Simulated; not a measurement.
## A series in volume per atom on TeO3

Equation of state of a cubic crystal from periodic Kohn-Sham density functional theory without spin; pressure corrected for the finite basis. The results are calculated, by a development build.

Cell of the first row (space group Pm-3m, No. 221):
```
CELL_PARAMETERS angstrom
3.76810 0.00000 0.00000
0.00000 3.76810 0.00000
0.00000 0.00000 3.76810
ATOMIC_POSITIONS crystal
Te 0.00000 0.00000 0.00000
O 0.50000 0.00000 0.00000
O 0.00000 0.50000 0.00000
O 0.00000 0.00000 0.50000
```

Settings of every row: formula TeO3; structure type ReO3; functional PBE; spin treatment none; k mesh 14x14x14; occupation method fermi-dirac; occupation width 0.061225619 eV; wave cutoff 700 eV; datasets hard PAW; density cutoff ratio 4.

Limits: a cubic model structure, not a phase known at ambient conditions; modest k-mesh, values are not fully converged in k; the SCF threshold is loose for a stress in some rows; no spin-orbit coupling, which can matter with elements this heavy.

```
row  volume per atom (Å³)  pressure (GPa)  energy above lowest point (meV/atom)
  1                13.376           8.893                                 21.86
  2                 13.66           5.496                                   9.2
  3                13.945           2.511                                  2.11
  4                14.229               ?                                     ?
  5                14.514           -2.36                                  2.14
```

Question: what pressure should row 4 give?

Worked fit of pressure. Take u = (V_r/V)^(2/3) − 1 with V_r = 13.803 Å³ an atom, which is twice the finite (Eulerian) strain; such expansions in the strain, on which the Birch-Murnaghan equation of state is built, carry the rest volume and the bulk modulus. The shown rows have u = 0.02117, 0.00697, -0.0068, -0.03293. Least squares give pressure = 3.9487 + 217.086 × u + 775.04 × u² GPa; a straight line predicts inner rows, each left out in turn, worse (root mean square 0.35 against 0.0069 GPa). The rows lie off it by 0.001, -0.003, 0.003, 0.000. The pressure vanishes at u = -0.0196, or V = 14.22 Å³ an atom, and there the bulk modulus at fixed shape and fractions is B = −V dP/dV = (2/3)(1 + u) dP/du = 122 GPa. The withheld row has u = -0.02006, so the fit gives 3.9487 + 217.086 × (-0.02006) + 775.04 × (-0.02006)² = -0.094 GPa.

The calculation gave -0.042 GPa. The fit lies 0.052 GPa (120 % of the value, 0.46 % of the column's range) below it; its largest miss of a shown row is 0.003 GPa.

The other values of row 4: energy above lowest point 0 meV/atom.
